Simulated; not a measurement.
# ScPt in the CsCl-type structure

**The experiment.** The Crystallography Open Database holds a cell as deposited of cubic ScPt (space group Pm-3m), temperature not stated (1965): a = 3.268 Å, 17.45 Å³/atom.

Method: r²SCAN, scalar-relativistic; no spin polarisation; PAW, 500 eV, 10×10×10 k-mesh, Gaussian smearing of 0.05 eV; PAW files: the program's generated set soft_2.

```
Sc Pt
1.0
     3.28616    0.00000    0.00000
     0.00000    3.28616    0.00000
     0.00000    0.00000    3.28616
Sc Pt
1 1
Direct
  0.00000 0.00000 0.00000
  0.50000 0.50000 0.50000
```

The start was a prototype's sites filled with these elements; the Crystallography Open Database holds the compound in this structure.

The cell above was scaled in volume, its shape and atoms being fixed by the lattice's symmetry. Energies are counted from the cell above.

```
V (Å³/atom)  ΔE (meV/atom)  P from the stress (GPa)
     17.034          13.93                     6.63
     17.388           3.29                     3.11
     17.743           0.00                    -0.03
     18.098           3.29                    -2.86
     18.453          12.54                    -5.41
     18.985          36.23                    -8.73
```

Question: Do the energies and the pressures agree? Compare −ΔE/ΔV between neighbouring points (1 meV/Å³ = 0.1602 GPa) with the mean of their pressures.

Answer: 
```csv
interval (Å³/atom),−ΔE/ΔV (GPa),mean P (GPa)
17.03 to 17.39,4.8,4.9
17.39 to 17.74,1.5,1.5
17.74 to 18.10,-1.5,-1.4
18.10 to 18.45,-4.2,-4.1
18.45 to 18.99,-7.1,-7.1
```
They differ by 0.07 GPa at most.

Question: What do the two routes give for V0, B0 and B0′?

Answer: A third-order Birch–Murnaghan fit of the energies: V0 = 17.74 Å³/atom, B0 = 149 GPa, B0′ = 4.3. A polynomial of P in ln V, with B = −dP/d ln V at P = 0: V0 = 17.74 Å³/atom, B0 = 149 GPa, B0′ = 4.4.

B0·V0 = 149.1 GPa × 17.74 Å³ = 16.50 eV/atom sets the scale: near the minimum ΔE ≈ ½ B0 V0 x², with x = V/V0 − 1, and a pressure of 1.5 GPa squeezes the volume by about 1 %. At the ends of the curve: x = −4.0 % predicts 13.0 meV/atom and the run gives 13.9; x = +7.0 % predicts 40.9 meV/atom and the run gives 36.2. Compression costs more and expansion less than the parabola says, since the crystal stiffens as it shrinks; B0′ measures that.

**Against experiment.** r²SCAN gives 3.286 Å and 17.74 Å³/atom, +1.7 % in volume (+0.6 % in length) from the database's cell. The static lattice lacks zero-point motion and thermal expansion, roughly 0.5 to 1.2 % in volume at 300 K (room temperature assumed) by Grüneisen's rule, γ·3k_BT/(B0·V0) with γ of 1 to 2.5, so this level's own overestimate is larger than the figure, nearer 2.1 to 2.8 %. Spin–orbit coupling, left out, also moves the volume of such heavy elements' compounds.

These numbers lack spin–orbit coupling. The run is a metal.

Time and hardware: 6 of the runs behind this (r2SCAN single point; inputs of 2 atoms) took 2.1 to 11 s of wall time each (median 3.1 s), on 2 threads of Arm Neoverse V2. Launch command: `dft run input.yaml --threads 2 --pin off --max-ram 2662MiB --backend cpu --events-out ev --progress --plain --runs-dir out`. The hosts were shared, and the program was a development build.
